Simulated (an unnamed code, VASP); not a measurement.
# Co: VASP beside the unnamed code

```
Co
1.0
    -1.36323    1.36323    1.36323
     1.36323   -1.36323    1.36323
     1.36323    1.36323   -1.36323
Co
1
Direct
  0.00000 0.00000 0.00000
```

Alike in both runs: functional PBEsol; k mesh 16 × 16 × 16; occupations fermi-dirac, width 0.1 eV; no spin polarisation.

The unnamed code relaxed the structure, and its values are those at the end. VASP's run is a single point on that final structure, the one shown.

|  | VASP | unnamed code |
| --- | --- | --- |
| version | VASP 6.6.1 | unnamed code |
| potentials or method | VASP PAW PBE potentials, release 64 (Co) | plane waves (420 eV) with PAW, scalar-relativistic |
| plane-wave cutoff (eV) | 520 | 420 |
| valence electrons in the cell | 9 | 17 |

The unnamed code gave:

```
pressure (GPa) : 0.0
```

Q: Which values does VASP return?

A: Pressure (GPa): -1.0.

The two sets of potentials don't hold the same shells in valence. The unnamed code warned: «pseudo_functional_mismatch».

Caveats: the PAW data sets were made with another functional, which shifts forces and pressure a little (VASP); the run has no spin polarisation. Spin polarisation is off, so any magnetic state and its effect on volume and gap are missing.
